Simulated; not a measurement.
# Structures of BC3: which is lowest?

Plane-wave DFT with scalar-relativistic PAW potentials, cutoff 420 eV, Γ-centred meshes chosen by cell and gap, Gaussian smearing with energies taken to zero width. Every cell was relaxed (cell and atoms) in a run of its own, within the symmetry of its start. Functional: PBE.

Relaxed structures (starts from databases or built by putting these elements on another compound's sites):
A. I4/mmm, 4 atoms in the computed cell, a = 2.328 Å, c = 16.910 Å; sites (symmetry × multiplicity) B 4/mmm × 2, C -4m2 × 4 + 4/mmm × 2; start: built
B. R-3m, 4 atoms in the computed cell, a = 3.486 Å, c = 8.187 Å; sites (symmetry × multiplicity) B -3m × 3, C .2/m × 9; start: built

Question: Rank them by energy. Could pressure change the order?

Answer:
| structure | group | E − E(lowest) (meV/atom) | V (Å³/atom) | gap on mesh (eV) |
| --- | --- | --- | --- | --- |
| B | R-3m | 0.0 | 7.18 | 0.00 |
| A | I4/mmm | 12.2 | 11.46 | 0.00 |

B is lowest, 12 meV/atom under A. The lowest is also the densest of these, so pressure wouldn't bring one of the others in at first order. Other structures may lie lower than all of these, and vibrations aren't counted.

Run times: of two timed runs behind this (PBE cell relaxation; inputs of 4 atoms), the shorter needed 56 s of wall time and the longer 1.8 min, on one thread of Arm Neoverse V1 or Arm Neoverse V2. The hosts were shared, so the times are rough. The program was a development build.
